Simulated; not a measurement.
The calculation used DFT PBE, scalar-relativistic, plane waves, PAW. Settings: cutoff 420 eV, Γ-centred meshes spaced at most about 0.3 Å⁻¹, and about 0.25 Å⁻¹ or finer for metals (2π included), Gaussian smearing. No spin polarisation.

All energies are static (0 K, no zero-point motion).

Two relaxed structures of Mg3Te:

A.

```cif
data_structure
_symmetry_space_group_name_H-M 'Pm-3m'
_symmetry_Int_Tables_number 221
_cell_length_a 4.6182
_cell_length_b 4.6182
_cell_length_c 4.6182
_cell_angle_alpha 90.000
_cell_angle_beta 90.000
_cell_angle_gamma 90.000
_cell_volume 98.49
loop_
_atom_site_label
_atom_site_type_symbol
_atom_site_symmetry_multiplicity
_atom_site_Wyckoff_symbol
_atom_site_fract_x
_atom_site_fract_y
_atom_site_fract_z
_atom_site_occupancy
Mg1 Mg 3 c 0.00000 0.50000 0.50000 1
Te1 Te 1 a 0.00000 0.00000 0.00000 1
```

B.

```cif
data_structure
_symmetry_space_group_name_H-M 'P-6m2'
_symmetry_Int_Tables_number 187
_cell_length_a 4.0184
_cell_length_b 4.0184
_cell_length_c 8.0902
_cell_angle_alpha 90.000
_cell_angle_beta 90.000
_cell_angle_gamma 120.000
_cell_volume 113.14
loop_
_atom_site_label
_atom_site_type_symbol
_atom_site_symmetry_multiplicity
_atom_site_Wyckoff_symbol
_atom_site_fract_x
_atom_site_fract_y
_atom_site_fract_z
_atom_site_occupancy
Mg1 Mg 2 i 0.66667 0.33333 0.72046 1
Mg2 Mg 1 a 0.00000 0.00000 0.00000 1
Te1 Te 1 b 0.00000 0.00000 0.50000 1
```

**Question.** Which form is favoured at zero pressure, and by what margin per atom?

**Answer.** A is lower, by 13 meV/atom. A has the Cu3Au (L1_2) type, space group Pm-3m (No. 221), 24.6 Å³/atom and no gap on its mesh; B has space group P-6m2 (No. 187), 28.3 Å³/atom and no gap. Counting Mg atoms around Te (those within 1.25 times the shortest such distance or 1.15 times the sum of covalent radii, 1.27 where that leaves under three), A has Te 12 and B has Te 6. The denser one is the lower, and pressure would at first widen the difference. Both come from invented guesses.

The k mesh leaves some 4 meV/atom of noise in the energy of each metallic cell. Spin–orbit coupling, which can matter for Te, is left out. Cells relaxed within their symmetry can be saddle points.
